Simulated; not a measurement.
Two structures of SnI₂ were relaxed with r2SCAN in a plane-wave code, without spin polarisation or spin-orbit coupling; one or both may be hypothetical.

- rutile (P4_2/mnm): space group P4_2/mnm (No. 136), tetragonal; conventional cell a = 7.568 Å, c = 4.645 Å, 44.34 Å³ an atom. Around Sn lie 6 I at 3.18 Å; around I lie 3 Sn at 3.18 Å.
- fluorite (Fm-3m): the symmetry is Fm-3m (No. 225, cubic); conventional cell a = 7.829 Å, 39.99 Å³ an atom. Around Sn lie 8 I at 3.39 Å; around I lie 4 Sn at 3.39 Å.

The second lies 121 meV an atom above the first.

**Question.** Which of the two does pressure favour?

**Answer.** The denser one, fluorite (Fm-3m): its volume is smaller by 44.34 − 39.99 = 4.35 Å³ an atom (9.8 %), so its enthalpy H = E + PV rises more slowly.

**Question.** Estimate the pressure at which their enthalpies meet, taking both as rigid.

**Answer.** P ≈ ΔE/ΔV = 121 meV/4.35 Å³ = 27.8 meV/Å³, and 1 meV/Å³ is 0.16022 GPa: P ≈ 4.5 GPa. It is an estimate: the open phase usually compresses more, which shrinks ΔV and raises the pressure, and barriers, vibrations and other phases are left out.

**Question.** What does the energy difference amount to in temperature?

**Answer.** ΔE/k_B = 121/0.08617 = 1404 K, or 4.7 times k_B T at 300 K (a scale, not a transition temperature); as a molar quantity, 11.7 kJ per mole of atoms.

Cost: 10 timed runs behind this (inputs of 3 to 6 atoms) took 2 to 52 s of wall time each (median 17 s), on 2 threads of AMD EPYC 7R13 (Zen 3) or Intel Xeon 6975P-C (Granite Rapids), plus one NVIDIA H100 GPU for one of the runs. The hosts were shared, and the program was a development build.
